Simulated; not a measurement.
CsCl (rocksalt), relaxed with r2SCAN: 4 runs, each a calculation of independent-particle optics. Space group Fm-3m (No. 225), cubic; conventional cell a = 7.005 Å, 42.96 Å³ an atom. Cs has 6 Cl at 3.50 Å; Cl has 6 Cs at 3.50 Å. Simulation only: spin-unpolarised, and no claim that this is the phase found in nature.

```yaml
crystal:
  lattice:
    - [0.00000, 3.50229, 3.50229]
    - [3.50229, 0.00000, 3.50229]
    - [3.50229, 3.50229, 0.00000]
  atoms:
    - { symbol: Cs, position: [0.00000, 0.00000, 0.00000] }
    - { symbol: Cl, position: [0.50000, 0.50000, 0.50000] }
```

On meshes this coarse, single peaks can be features of the mesh. No local fields, no excitons; the zone sum runs over the cells of the mesh, and ε∞ includes the bands left out of the spectrum. Up to four peaks are listed, those above 15 % of the tallest and inside the complete range; the four can differ from row to row. Rows marked drawn have settings drawn at random (some not listed).

```csv
functional,k mesh,broadening (eV),scissors (eV),range (eV),settings,direct gap on the mesh before scissors (eV),ε∞ xx,ε∞ yy,ε∞ zz,complete up to (eV),tallest peaks of mean ε₂ (eV)
PBE,6×6×6,0.1,0.00,0–20,chosen,4.95,2.68,2.68,2.68,20.0,8.35 9.35 12.55 14.15
r2SCAN,6×6×6,0.1,0.00,0–20,chosen,5.51,2.53,2.53,2.53,20.0,9.05 13.10 14.95 16.60
PBE,6×6×6,0.1,1.25 (to HSE06),0–20,chosen,4.95,2.49,2.49,2.49,20.0,9.60 10.60 13.80 15.40
LDA,4×4×4,0.25,0.00,2–20,drawn,4.51,2.79,2.79,2.79,20.0,8.20 9.10 12.20 13.90
```

Spin-orbit coupling is left out.

Time and hardware: 4 timed runs behind this (inputs of 2 atoms) took 3.1 to 11 s of wall time each, on 4 threads of Arm Neoverse V1. Launch command: `dft run input.yaml --threads 4 --pin off --max-ram 3686MiB --backend cpu --events-out ev --progress --plain --runs-dir out`. The hosts were shared with other jobs. The program was a development build.
